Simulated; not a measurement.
An ordered 4-atom cell of Cd2TeSe on the zincblende lattice (R3m), relaxed with r2SCAN: 11 runs, each a construction of maximally localised Wannier functions. The symmetry is R3m (No. 160, trigonal); conventional cell a = 4.491 Å, c = 21.990 Å, 32.00 Å³ an atom. Around Se lie 4 Cd at 2.65–2.71 Å; around Te lie 4 Cd at 2.80–2.84 Å; around Cd lie 3 Se at 2.71 Å and 1 Te at 2.84 Å; around Cd lie 1 Se at 2.65 Å and 3 Te at 2.80 Å. (Calculated; spin-unpolarised; the phase may be known or hypothetical.)

```xyz
4
Lattice="2.2453 1.2963 7.3301 -2.2453 1.2963 7.3301 0.0000 -2.5927 7.3301" Properties=species:S:1:pos:R:3 pbc="T T T"
Se    0.0000    0.0000   -0.0204
Te    0.0000    0.0000   11.0184
Cd    0.0000    0.0000   13.8567
Cd    0.0000    0.0000    2.6330
```

Windows count from the top of the filled bands; a dash means that no such window was set (without an outer window there is no disentanglement). Rows marked drawn have settings drawn at random (some not listed).

```tsv
functional	SCF mesh	trial orbitals	functions	mesh	window (eV)	frozen (eV)	settings	Ω total (Å²)	Ω invariant (Å²)	largest spread (Å²)	least projectability	interpolation miss of the model's filled bands (eV, to the nearest computed level)
PBE	6×6×6	Se s, Se p, Te s, Te p	8	4×4×4	–	–	chosen	19.37	18.43	2.89	0.75	0.264
PBE	6×6×6	Se s, Se p, Te s, Te p	8	6×6×6	–	–	chosen	20.86	20.01	3.02	0.74	0.129
PBE	6×6×6	Se p, Te p	6	4×4×4	–	–	chosen	19.17	18.58	3.72	0.74	0.257
PBE	6×6×6	Cd d, Se p, Te p	16	4×4×4	–	–	chosen	23.94	22.76	3.34	0.76	0.260
PBE	6×6×6	Cd d	10	4×4×4	–	–	chosen	9.18	9.09	1.26	0.79	0.016
r2SCAN	6×6×6	Se s, Se p, Te s, Te p	8	4×4×4	–	–	chosen	18.90	17.97	2.80	0.75	0.209
r2SCAN	6×6×6	Se p, Te p	6	4×4×4	–	–	chosen	18.56	18.06	3.57	0.77	0.204
r2SCAN	6×6×6	Cd d	10	4×4×4	–	–	chosen	9.21	9.11	1.29	0.78	0.016
HSE06	4×4×4	Se s, Se p, Te s, Te p	8	4×4×4	–	–	chosen	18.80	17.92	2.81	0.71	–
HSE06	4×4×4	Cd d, Se p, Te p	16	4×4×4	–	–	chosen	23.41	22.26	3.13	0.72	–
PBE	6×6×6	Se s, Se p, Te s, Te p	8	7×7×7	–	–	drawn	21.24	20.41	3.05	0.74	0.085
```

A dash in the last column means that the miss wasn't evaluated.

For Se s, Se p, Te s, Te p with PBE the spread goes 19.37 Å² (4×4×4), 20.86 Å² (6×6×6).

No spin-orbit coupling is included; it can move band edges with weight on the heavy atoms by tenths of an eV.

Time and hardware: 11 timed runs behind this (inputs of 4 atoms) needed 11 s to 3.8 min of wall time each (median 16 s), on 4 threads of Arm Neoverse V1. Launch command: `dft run input.yaml --threads 4 --pin off --max-ram 3686MiB --backend cpu --events-out ev --progress --plain --runs-dir out`. The hosts were shared with other jobs. The program was a development build.
